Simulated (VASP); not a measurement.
# ScAl₃: molecular dynamics with a monitored distance, by stops when the distance exceeds

ScAl₃, Pm-3m (no. 221), 12 atoms in the cell. PBE, molecular dynamics; PAW potentials Sc_sv, Al (PBE set).

| Stops when the distance exceeds (Å) | Largest distance met (Å) | Steps run | Mean temperature (K) | Time (s) |
|---|---|---|---|---|
| 3.064 | 2.891 | 80 | 557 | 306 |
| 4.625 | 2.891 | 80 | 557 | 298 |

Limits: 160 fs of 12 atoms are too short for converged averages; the distance is that to the nearest periodic copy, which so small a cell caps; the cell is only 4.1 Å across, so each atom moves in step with near copies of itself.

## Input of the first row

INCAR:
```
SYSTEM = ScAl3
GGA = PE ; PREC = Normal
ENCUT = 240 ; EDIFF = 1E-5
NELMIN = 4 ; NELM = 60
ALGO = Fast ; LREAL = Auto
LASPH = .True. ; ISMEAR = -1
SIGMA = 0.05 ; ISYM = 0
LWAVE = .False. ; LCHARG = .False.
IBRION = 0 ; NSW = 80
POTIM = 2.0 ; TEBEG = 600
TEEND = 600 ; ISIF = 2
MDALGO = 1 ; ANDERSEN_PROB = 0.05
RANDOM_SEED = 304123 0 0 ; VALUE_MAX = 3.064
VALUE_MIN = 1.445 ; KPAR = 2
```

KPOINTS:
```
k-points
0
Gamma
  3 3 1
```

ICONST:
```
R 1 4 7
```

POSCAR:
```
ScAl3
1.0
    4.0878065700      0.0000000000      0.0000000000
    0.0000000000      4.0878065700      0.0000000000
    0.0000000000      0.0000000000     12.2634197100
Sc Al
3 9
Direct
    0.0000000000      0.0000000000      0.0000000000
    0.0000000000      0.0000000000      0.3333333333
    0.0000000000      0.0000000000      0.6666666667
    0.5000000000      0.5000000000      0.0000000000
    0.5000000000      0.5000000000      0.3333333333
    0.5000000000      0.5000000000      0.6666666667
    0.0000000000      0.5000000000      0.1666666667
    0.0000000000      0.5000000000      0.5000000000
    0.0000000000      0.5000000000      0.8333333333
    0.5000000000      0.0000000000      0.1666666667
    0.5000000000      0.0000000000      0.5000000000
    0.5000000000      0.0000000000      0.8333333333
```

Commands:
```
cat potpaw_PBE.64/Sc_sv/POTCAR potpaw_PBE.64/Al/POTCAR > POTCAR
mpirun -np 2 vasp_std > vasp.out
```

Changes of the last row against the first:
```
- VALUE_MAX = 3.064
+ VALUE_MAX = 4.625
```

VASP 6.6.1 took 306 s on 2 cores (Intel Xeon Platinum 8259CL @ 2.50GHz (Skylake/Cascade Lake)), a shared host.
